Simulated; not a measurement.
## LaCuSO: settings compared

Launch command:

```bash
dft run input.yaml --threads 1 --pin off --max-ram 2560MiB --backend cpu --events-out ev --progress --plain --runs-dir out
```

The input file (plane waves):

```yaml
crystal:
  lattice:
    - [3.981144, 0.0, 0.0]
    - [0.0, 3.981144, 0.0]
    - [0.0, 0.0, 8.871677]
  atoms:
    - { symbol: La, position: [0.25, 0.25, 0.13612] }
    - { symbol: La, position: [0.75, 0.75, 0.86388] }
    - { symbol: S, position: [0.25, 0.25, 0.69432] }
    - { symbol: S, position: [0.75, 0.75, 0.30568] }
    - { symbol: O, position: [0.75, 0.25, 0.0] }
    - { symbol: O, position: [0.25, 0.75, 0.0] }
    - { symbol: Cu, position: [0.75, 0.25, 0.5] }
    - { symbol: Cu, position: [0.25, 0.75, 0.5] }
  symmetry: { tolerance: 0.0003 }
kpoints:
  mp_grid: { grid: [5, 5, 2], shift: [0, 0, 0] }
magnetization:
  spin_polarized: false
scf:
  occupations: { method: fermi_dirac }
hamiltonian:
  pseudopotentials: { kind: paw }
  xc: pbe
basis:
  ecutwfc: 420
output:
  forces: true
  stress: true
  eigenvalues: true
```

Origin of the cell: a known structure type with other elements, at an estimated volume, so it need not be a known compound.

The smearing width isn't typed, so it takes its default of 0.1 eV.

Output of this run (shortened):

```
Pseudopotentials: kind: paw
Pseudopotential: La, paw, valence charge 11, recommended cutoff 420 eV (normal), La.paw
Pseudopotential: S, paw, valence charge 6, recommended cutoff 420 eV (normal), S.paw
Pseudopotential: O, paw, valence charge 6, recommended cutoff 420 eV (normal), O.paw
Pseudopotential: Cu, paw, valence charge 19, recommended cutoff 420 eV (normal), Cu.paw
Functional definition: PBE
  exchange = pbe_x(kappa = kappa, mu = beta*pi^2/3)
  correlation = pbe_c(beta = beta)
Crystal: 8 atoms, lattice volume = 140.612 Å³
Basis set: ecut = 420 eV, 2757 PW (Γ), exchange–correlation on 54×54×120 points (8 copies of the dense FFT grid, shifted against one another)
Bands: 51, of which v1, the nominal top of the filled ones, is band 42 counted from 1 (41 counted from 0)
Symmetry: 16 space group operations
[… 10 lines left out …]
Initial density: superposition of atomic densities (neutral atoms: chi_scale 0, normalization atom), corrected by the library's trained network
Functional: x = pbe(κ = 0.804, μ = 0.219515), c = pbe(β = 0.066725)
SCF iter   1: F=—  HF=-28700.176031 eV  Δρ=2.15e-3  dr2=5.22e-3
SCF iter   2: F=—  HF=-28700.178233 eV  Δρ=1.57e-3  dr2=2.50e-3
SCF iter   3: F=—  HF=-28700.178746 eV  Δρ=1.15e-3  dr2=1.73e-3
SCF iter   4: F=—  HF=-28700.178644 eV  Δρ=5.13e-4  dr2=3.83e-4
SCF iter   5: F=—  HF=-28700.178604 eV  Δρ=1.29e-4  dr2=4.23e-5
SCF iter   6: F=—  HF=-28700.178566 eV  Δρ=1.10e-4  dr2=1.83e-5
SCF iter   7: F=—  HF=-28700.178564 eV  Δρ=3.92e-5  dr2=1.56e-6
SCF iter   8: F=—  HF=-28700.178564 eV  Δρ=9.67e-6  dr2=1.12e-7
SCF iter   9: F=-28700.178564 eV  HF=-28700.178564 eV  Δρ=5.42e-6  dr2=2.83e-8
SCF 1 converged in 9 iterations: F = -28700.178564 eV  dr2 = 2.83e-8
SCF converged after 9 iterations
Free energy (F): -28700.178564 eV
Harris-Foulkes:  -28700.178564 eV  (|F-HF|=3.21e-8)
Internal energy: -28700.178433 eV  (E = F + TS)
E sigma→0 (E₀):  -28700.178498 eV
Entropy (-TS):   -0.000131 eV (-0.016 meV/atom)
Fermi energy:    11.317451 eV
--- Per-component energies (eV) ---
  E_band       = -905.649755
  E_kinetic    = 1552.494375
  E_local      = -13652.723822  (includes V_loc(G=0)·N_el)
  E_nonlocal   = 1150.573783
  E_hartree    = 6043.884818
  E_xc         = -798.337461
  E_vxc        = -887.731726  (∫ρ·V_xc dr)
  E_paw        = -15699.672212  (= ΣΔE_a)
  E_vpaw       = -1156.057971  (= ΣTr[D̂ρ^β])
  E_aug_tail   = 0.005476  (compensation charges beyond the density's cutoff)
  E_ewald      = -7296.403390
  E_smearing   = -0.000131  (= −TS)
  Σ components = -28700.178564   (vs F -28700.178564, Δ=0.00e0)
--- Forces (eV/Å), atoms counted from 1 ---
  atom   1  La     0.000000     0.000000     1.105936
  atom   2  La     0.000000     0.000000    -1.105936
  atom   3  S      0.000000     0.000000    -1.795681
  atom   4  S      0.000000     0.000000     1.795681
  atom   5  O      0.000000     0.000000    -0.000000
  atom   6  O      0.000000     0.000000     0.000000
  atom   7  Cu     0.000000     0.000000     0.000000
  atom   8  Cu     0.000000     0.000000    -0.000000
  max |Σ_I F_I| component: 2.22e-16 eV/Å
--- Stress (GPa, compression-positive) ---
        0.701738       0.000000       0.000000
        0.000000       0.701738       0.000000
        0.000000       0.000000      -1.588103
  P = ⅓ Tr σ = -0.0615 GPa (-0.615 kbar)
```

The same input was run again with these changes:

1. `kpoints.mp_grid.grid` [5, 5, 2] → [2, 2, 1]
2. `scf.mixing.preconditioner` default → resta; `scf.algorithm` default → density_mixing
3. `accuracy` default → low
4. `hamiltonian.hubbard` default → { sites: [{ species: La, l: f, u_eff: 5.0 }], double_counting: fll }; `scf.eigensolver.kind` default → davidson; `basis.ecutrho_ratio` default → 9

```tsv
run	end	SCF iterations	P (GPa)	max force component (eV/Å)	gap on mesh (eV)	moment (μB)	ΔE(σ→0) (meV/atom)
base	converged	9	-0.06	1.796	1.44	–	0
1	converged	9	0.13	1.408	1.44	–	48.34
2	converged	9	-0.06	1.796	1.44	–	0.00
3	converged	9	-0.06	1.796	1.44	–	0.00
4	converged	11	1.57	1.855	1.42	–	–
```

Energies are compared only where functional, datasets, charge and starting cell are the same.

Not properties of the system: run 1 (too coarse or loose: `kpoints.mp_grid.grid` = [2, 2, 1]).

Caveats of the base run: no spin-orbit coupling, though heavy elements are present.

The base run took 8.1 s on 1 thread of Arm Neoverse V1, with other jobs on the host, peak memory 0.43 GiB, from the program's own first density.
